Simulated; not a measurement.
**Relaxing EuO in the zincblende type**

First guess:

```
CELL_PARAMETERS angstrom
0.00000 2.68958 2.68958
2.68958 0.00000 2.68958
2.68958 2.68958 0.00000
ATOMIC_POSITIONS crystal
Eu 0.00000 0.00000 0.00000
O 0.25000 0.25000 0.25000
```

Level of theory: DFT, PBE, PAW with the program's default frozen-core files, scalar-relativistic.

Cell and atoms relax within the symmetry of the start on a 11×11×11 k mesh with 0.08 eV Fermi–Dirac smearing, from parallel moments.

The start is built from a prototype, known or not as a phase of this compound; the cutoff is 420 eV.

Semilocal functionals without a Hubbard term describe localised f shells poorly; where the shell is localised, the real material differs.

Spin–orbit coupling is left out, though it moves levels of the heavy atoms by tenths of an eV or more.

The magnetic state is the one reached from parallel moments; other orders may lie lower.

Q: What is the pressure of the first guess?

A: 3.89 GPa.

Q: What does it relax to?

A: a = 5.465 Å, b = 5.465 Å, c = 5.465 Å, α = 90.00°, β = 90.00°, γ = 90.00° (conventional cell), 20.40 Å³ per atom:
Space group F-43m (No. 216). a = 5.465 Å, b = 5.465 Å, c = 5.465 Å, α = 90.00°, β = 90.00°, γ = 90.00°
```json
{"atom": "Eu", "site": "4a", "symmetry": "-43m", "x": "0.0000", "y": "0.0000", "z": "0.0000"}
{"atom": "O", "site": "4d", "symmetry": "-43m", "x": "0.2500", "y": "0.2500", "z": "0.7500"}
```

Q: How much energy does the relaxation release?

A: 11 meV/atom.

Q: What moment does the relaxed primitive cell (2 atoms) carry?

A: 6.96 μB.

Cost: the run behind this (2 atoms in its input) needed 73 s of wall time on one thread (processor not recorded). The program was a development build.
